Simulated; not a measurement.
# YZn with and without relativity

```
Y Zn
1.0
     3.57874    0.00000    0.00000
     0.00000    3.57874    0.00000
     0.00000    0.00000    3.57874
Y Zn
1 1
Direct
  0.00000 0.00000 0.00000
  0.50000 0.50000 0.50000
```

The cell comes from a relaxation on PAW files under the same functional, begun from a database entry that needn't be the ground state.

All-electron LAPW under PBE, with a Γ-centred 12×12×12 k mesh, Fermi–Dirac smearing of 0.05 eV, no spin polarisation. The basis error target is 0.5 meV/atom. The same cell is solved at each level of relativity (Schrödinger's equation, the scalar-relativistic one, Dirac's), and each level may then relax the cell.

The elements are taken as Y hcp, Zn hcp, each relaxed on PAW files under the same functional and computed by the same method as the compound; zero-point and thermal terms are left out. Formation energies keep the scalar-relativistic cells of compound and elements, so at the other levels neither side is at rest.

```csv
level,P at the cell (GPa),gap (eV),ΔE(formation) at the fixed cells (eV/atom),relaxed V (Å³/atom)
scalar-relativistic,-0.02,0.00,-0.368,22.92
non-relativistic,?,0.00,?,23.24
with spin–orbit coupling,-0.03,0.00,-0.368,–
```

What belongs in the row "non-relativistic", column "P at the cell (GPa)"?

0.83.

What belongs in the row "non-relativistic", column "ΔE(formation) at the fixed cells (eV/atom)"?

-0.355.

Does scalar relativity shrink or swell this crystal?

It shrinks it by 1.4 % in volume against the non-relativistic cell.

Time and hardware: 6 timed runs behind this (inputs of 2 atoms) took 28 s to 5.4 min of wall time each (median 47 s), on one thread of Arm Neoverse V1. Launch command: `dft run input.yaml --threads 1 --pin off --max-ram 2048MiB --backend cpu --events-out ev --progress --plain --runs-dir out`. The hosts were shared, so the times are rough. The program was a development build.
